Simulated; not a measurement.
## Ti₂NCl₂: reading a single point

```
CELL_PARAMETERS angstrom
3.75638 -0.02607 -0.05408
-0.02400 3.41583 0.02248
-0.12181 0.05499 8.45253
ATOMIC_POSITIONS crystal
Ti 0.24850 0.78995 0.10655
Ti 0.77427 0.27018 0.86036
N 0.23745 0.28543 0.93393
Cl 0.23195 0.24770 0.33313
Cl 0.71919 0.75694 0.65677
```

The numbers come from plane-wave PAW DFT: PBE, collinear spin, 420 eV, 5×5×2 (shifted by 0, 0.5, 0.5 steps) k points, fermi-dirac occupations (width 0.1 eV). Nothing was relaxed.

The state carries no moments; the state need not be the lowest.

Q: Is it stable against the elements?

A: -1.21 eV an atom against the elements' usual phases (free molecules for gases, crystals otherwise, with no correction for O₂ or N₂), so it is bound against them; other compounds may still compete. Relaxing would lower it.

Q: Is the cell too large or too small?

A: The pressure is -8.4 GPa (compression positive), so with the atoms held at these fractions the cell would first shrink; the forces are large, so a full relaxation may end otherwise. The principal stresses -11.3, -9.3, -4.7 GPa differ, so its shape would change too.

Q: What happens at the Fermi level?

A: It is a metal, with about 3.8 states/eV a cell as the mean within 0.25 eV of the Fermi level, mostly Ti d (89 %).

Q: What do density and ELF say about some of the short contacts?

A: Ti–N at 1.83 Å: least valence density 1.09 e/Å³ and ELF 0.42 there. Cl–Ti at 2.38 Å: least valence density 0.44 e/Å³ and ELF 0.20 there. Both are smooth PAW fields, read partly inside the augmentation spheres.

Origin: a cell with a point defect, so it need not be a known compound. Caveats: correlation that this level lacks may open a gap in such a compound; an odd electron count with no moments left, so an order that this cell can't hold may lie lower; the k mesh is coarse if the cell is a metal; atoms or cell far from equilibrium.

Cost: the run behind this (5 atoms in its input) took 17 s on one thread (processor not recorded). The program was a development build.
